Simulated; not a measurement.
# Slab of hcp Cd (0001), 5 layers

The slab is cut from the hcp crystal, the stable phase, as relaxed on PAW files (21.88 Å³/atom), with 16 Å of vacuum and a dipole correction:

```xyz
5
Lattice="2.9791 0.0000 0.0000 -1.4895 2.5800 0.0000 0.0000 0.0000 27.3874" Properties=species:S:1:pos:R:3 pbc="T T T"
Cd    0.0000    0.0000    8.0000
Cd    0.0000    1.7200   10.8468
Cd    0.0000    0.0000   13.6937
Cd    0.0000    1.7200   16.5406
Cd    0.0000    0.0000   19.3874
```

Computed with an electronic-structure code; functional r²SCAN, scalar-relativistic. Settings: a Γ-centred 16×16×1 k mesh, Fermi–Dirac smearing of 0.1 eV, no spin polarisation. Methods: LAPW: all electrons, basis error target 1 meV/atom; PAW: frozen-core files, cutoff 500 eV.

The bulk energy comes from a cell in the slab's orientation on a 16×16×7 mesh. The surface energy is (E(slab) − N·E(bulk))/2A at zero smearing, the mean of both faces; thin slabs carry quantum-size effects.

The PAW files were made under PBE. The cell is 1×1, so reconstructions are forbidden, and in slabs of four or five layers the relaxations can be far larger than at a real surface.

Q: As cut, the LAPW slab lies 0.295 eV above 5 atoms of bulk. What surface energy is that?

A: Over two faces of 7.69 Å² it is 19.2 meV/Å², and times 16.02 J/m² per eV/Å² that gives γ = 0.307 J/m².

Q: What do relaxation and the other method give, and what work function comes out?

A: 

```
method  γ as cut (J/m²)  γ relaxed (J/m²)  Φ as cut (eV)  Φ relaxed (eV)
  LAPW            0.307             0.286           3.77            3.74
   PAW            0.307             0.286           3.77            3.74
```

Q: How do the spacings between the planes relax?

A: From the bottom face up: d12 -2.2 % of 2.847 Å, d23 -4.4 % of 2.847 Å, d34 -4.4 % of 2.847 Å, d45 -2.2 % of 2.847 Å.

Q: What changes if the images along the normal are cut off in place of the dipole correction?

A: LAPW then gives: no gap, work function 3.74 eV; PAW: no gap, work function 3.74 eV.

Q: What changes if the vacuum is set to 11 Å?

A: LAPW then gives: no gap, work function 3.73 eV; PAW: no gap, work function 3.73 eV. The program warns that the vacuum is too thin.

Q: A 3d core hole is made on one atom of each kind in every 1×1 cell (PAW hole dataset, neutral cell, valence without spin). What does it cost by layer?

A: layer 1 407.95 eV, layer 2 408.05 eV, layer 3 408.07 eV. Shifts between layers mean more than the absolute values, and a whole layer of holes screens otherwise than one hole.

Run times: 11 timed runs behind this (inputs of 2 to 5 atoms) took 7.9 s to 2.8 min of wall time each (median 81 s), on 2 threads of Arm Neoverse V2. Launch command: `dft run input.yaml --threads 2 --pin off --max-ram 4096MiB --backend cpu --events-out ev --progress --plain --runs-dir out`. The hosts were shared with other jobs. The program was a development build.
